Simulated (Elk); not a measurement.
**Doping GeSe through the nuclear charge of Ge**

In a virtual crystal each site holds one averaged atom with a fractional nuclear charge, a model of a random alloy or of doping without local disorder.

The cell is held:

```
cell (Å)
  0.0000 2.3814 2.3814
  2.3814 0.0000 2.3814
  2.3814 2.3814 0.0000
atom  nuclear charge  fractional position
  1  32.00  0.0000 0.0000 0.0000
  2  34.00  0.5000 0.5000 0.5000
```

The cell is a prototype at a set volume, not relaxed; it needn't be the stable phase.

Computed with Elk 11.2.3 (with local patches); functional PBE, scalar-relativistic. Settings: a Γ-centred 11×11×11 k mesh, Fermi–Dirac smearing of 0.054 eV, R·Kmax = 7.5, lmax = 8, sphere radii Ge 2.14, Se 2.14 bohr, no spin polarisation. Methods: all-electron APW+lo with Dirac cores.

Elk's basis wasn't converged run by run.

Atom 1 changes charge, and the electrons follow. A fractional atom takes the basis of the next heavier element. The Se 3p3/2 level counts as depth below the Fermi level (valence top where gapped). N(EF) comes from the interpolated density of states, gaps from the mesh and a band path.

| charges | gap (eV) | N(EF), interpolated DOS (states/eV/atom) | sphere electrons − Z, atom 1 | interstitial electrons | Se 3p3/2 (eV) |
| --- | --- | --- | --- | --- | --- |
| 32.00 (Ge) | 0.00 | ? | -1.793 | 3.777 | 147.99 |
| 32.25 (Ge–As) | 0.00 | 0.24 | -1.830 | 3.822 | 148.01 |
| 32.50 (Ge–As) | 0.00 | 0.35 | -1.867 | 3.866 | 148.10 |
| 33.00 (As) | 0.00 | 0.43 | -1.924 | 3.934 | 148.03 |

Question: Fill in "N(EF), interpolated DOS (states/eV/atom)" for the row "32.00 (Ge)".

Answer: 0.21.

Question: One more run of the series gave gap (eV) = 0.00, N(EF), interpolated DOS (states/eV/atom) = 0.22, sphere electrons − Z, atom 1 = -1.809, interstitial electrons = 3.797, Se 3p3/2 (eV) = 148.01. Which charges did it have?

Answer: 32.10 (Ge–As). This is the case that was computed; others weren't tested.

Question: Test the rigid-band picture on the row 32.25 (Ge–As).

Answer: It adds 0.25 electrons a cell. With a mean N(EF) of 0.45 states/eV a cell, rigid bands would move the Fermi level by +0.56 eV. The Se 3p3/2 level deepens by +0.02 eV. The two needn't agree, since the added charge also shifts the potential at the watched atom.

Cost: 5 timed runs behind this (inputs of 2 atoms) needed 32 to 34 s of wall time each (median 33 s), on one thread of Intel Xeon Platinum 8259CL (Skylake/Cascade Lake). Launch command: `OMP_NUM_THREADS=1 elk`. The hosts were shared with other jobs, which can slow a run.
